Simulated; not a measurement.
YN built on the rocksalt prototype, relaxed with r2SCAN. The symmetry is Fm-3m (No. 225, cubic); a = 4.896 Å in the conventional setting, 14.67 Å³ an atom. Around Y lie 6 N at 2.45 Å; around N lie 6 Y at 2.45 Å.

The axes x, y and z are those of this cell:
```
CELL_PARAMETERS angstrom
0.00000 2.44805 2.44805
2.44805 0.00000 2.44805
2.44805 2.44805 0.00000
ATOMIC_POSITIONS crystal
Y 0.00000 0.00000 0.00000
N 0.50000 0.50000 0.50000
```

Unstrained: With r2SCAN the valence top lies at Γ and the conduction bottom at X, 0.582 eV higher; the smallest vertical gap, at X, is 0.983 eV. HSE06 gives an indirect gap of 1.094 eV, from Γ to X; the least direct gap is 1.561 eV at X. Meshes: r2SCAN 10×10×10, HSE06 6×6×6. Strains are changes of length per length. After each strain the atoms were relaxed again with r2SCAN within the symmetry that the strain leaves, so tilts or polar shifts that break it weren't tested; points keep the names that they have in the unstrained zone. Spin-unpolarised throughout; all numbers are computed.

(1) One strain changed the r2SCAN stress by xx -0.74, yy -0.74, zz -0.74, xy -0.39, xz -0.39, yz -0.39 GPa (compression positive) and the gap by 0.000 eV (r2SCAN), +0.001 eV (HSE06). Which kind of strain was it, and roughly how large?

(2) Apply uniaxial -5.46 % along x, other directions held. How far does the gap move, against the unstrained cell?

(3) Apply epitaxial -3.68 % in the plane normal to [111], free normal strain +1.78 %. How far does the gap move, against the unstrained cell?

Results:

(1) Uniaxial +0.44 % along [111], other directions held. The pattern of the stress gives the kind; the size needs the stiffness, so it is an estimate.

(2) r2SCAN: the gap goes from 0.582 to 0.136 eV (-0.446 eV); so small a gap is at the limit of these settings; with r2SCAN the top three valence levels at Γ, degenerate before, become 1+2 from the top over 325 meV. HSE06: the gap goes from 1.094 to 0.695 eV (-0.399 eV). The r2SCAN energy rises by 57.4 meV an atom.

(3) r2SCAN: the gap goes from 0.582 to 0.360 eV (-0.222 eV); with r2SCAN the top three valence levels at Γ, degenerate before, become 2+1 from the top over 262 meV. HSE06: the gap goes from 1.094 to 0.867 eV (-0.227 eV). The r2SCAN energy rises by 51.3 meV an atom.

The meshes of the hybrids are coarse, so their gaps aren't converged to the digits shown.

The splittings at Γ are without spin-orbit coupling, which regroups them where it is of like size or larger.

Wall times with 2 atoms in the input: r2SCAN single point (4 runs), 1.6 to 2.4 s each; HSE06 single point (4 runs), 13 to 34 s each. They ran on 2 to 4 threads of Arm Neoverse V1 (where recorded). Launch command of the longest: `dft run input.yaml --threads 2 --pin off --max-ram 2211MiB --backend cpu --events-out ev --progress --plain --runs-dir out`. The times give a sense of scale, and aren't a controlled comparison. Some hosts were shared, and the program was a development build.
